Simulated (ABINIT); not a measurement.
A calculation with ABINIT 10.8.3 (patched build) of TiAs (native input, structure from a POSCAR):

The input run.abi:

```
# Pseudopotentials
pp_dirpath "./"
pseudos "Ti.GGA_PBE-JTH.xml, As.GGA_PBE-JTH.xml"

# Structure
structure "poscar:POSCAR"
natom 2

# Plane-wave basis
ecut 15.0
pawecutdg 30.0
pawxcdev 0

# k points
kptopt 1
ngkpt 8 8 9
nshiftk 1
shiftk 0.0 0.0 0.0

# Exchange and correlation
ixc 11

# Bands and occupations
nband 18
occopt 3
tsmear 0.05 eV

# SCF cycle
nstep 100
tolvrs 1.0e-9

# Output
iomode 3
prtwf 0
prtden 0
prteig 0
prtebands 0
enunit 1
```

POSCAR

```
TiAs
1.0
    3.5863300000      0.0000000000      0.0000000000
    0.0000000000      3.5863300000      0.0000000000
    0.0000000000      0.0000000000      2.8093200000
Ti As
1 1
Direct
    0.0000000000      0.0000000000      0.0000000000  Ti
    0.5000000000      0.5000000000      0.0000000000  As
```

Potentials or basis: JTH PAW PBE v2.0.

Command:

```sh
$ abinit run.abi > log 2>&1
```

The cell was built by a generator and needn't be a form met in nature.

Write the same calculation in another form: ASE script, structure from a P1 CIF.

As run:

run.py

```python
import json, os
import numpy as np
from ase.units import GPa
from ase.calculators.abinit import Abinit, AbinitProfile
from ase.io import read

atoms = read('TiAs.cif')

profile = AbinitProfile(command='abinit', pp_paths=[os.path.abspath('pseudos')])
params = dict(
    pps='pawxml', xc='PBE',
    ecut=408.1708,
    pawecutdg=816.3416,
    pawxcdev=0,
    kptopt=1,
    ngkpt=[8, 8, 9],
    nshiftk=1,
    shiftk=[0.0, 0.0, 0.0],
    ixc=11,
    nband=18,
    occopt=3,
    tsmear=0.05,
    nstep=100,
    tolvrs=1e-09,
    prtwf=0,
    prtden=0,
)

atoms.calc = Abinit(profile=profile, directory='run', **params)
energy = atoms.get_potential_energy()
forces = atoms.get_forces()
stress = atoms.get_stress()
print(f'energy {energy:.6f} eV')
print('forces (eV/A)')
print(np.round(forces, 5))
print('stress (GPa, Voigt, tension positive)', np.round(stress / GPa, 4))
json.dump(dict(energy=energy, forces=forces.tolist(), stress=stress.tolist(), cell=atoms.cell.tolist(), frac=atoms.get_scaled_positions(wrap=False).tolist()), open('results.json', 'w'))
```

Contents of TiAs.cif:

```cif
data_TiAs
_cell_length_a 3.58633000
_cell_length_b 3.58633000
_cell_length_c 2.80932000
_cell_angle_alpha 90.00000000
_cell_angle_beta 90.00000000
_cell_angle_gamma 90.00000000
_space_group_name_H-M_alt 'P1'
_space_group_name_Hall 'P 1'
_space_group_IT_number 1
loop_
_space_group_symop_operation_xyz
'x,y,z'
loop_
_atom_site_label
_atom_site_type_symbol
_atom_site_symmetry_multiplicity
_atom_site_Wyckoff_symbol
_atom_site_fract_x
_atom_site_fract_y
_atom_site_fract_z
_atom_site_occupancy
Ti1 Ti 1 a 0.0000000000 0.0000000000 0.0000000000 1
As1 As 1 a 0.5000000000 0.5000000000 0.0000000000 1
```

Potentials or basis: JTH PAW PBE v2.0.

Launch:

```console
$ python run.py
```

Both were run:

|  | native input, structure from a POSCAR | ASE script, structure from a P1 CIF |
| --- | --- | --- |
| Pressure | 5.1 GPa | 5.1 GPa |
| Band gap on the k mesh | none (metal or under the smearing width) | none (metal or under the smearing width) |
| Valence electrons inside the program's atomic spheres | Ti 10.23; As 12.73 | Ti 10.23; As 12.73 |

Keys that steer only the numerical path or the files written may differ.

Cost: of two timed runs behind this (PBE single point; inputs of 2 atoms), the shorter took 25 s of wall time and the longer 26 s, on one thread of Arm Neoverse V2. The hosts were shared, so the times are rough.
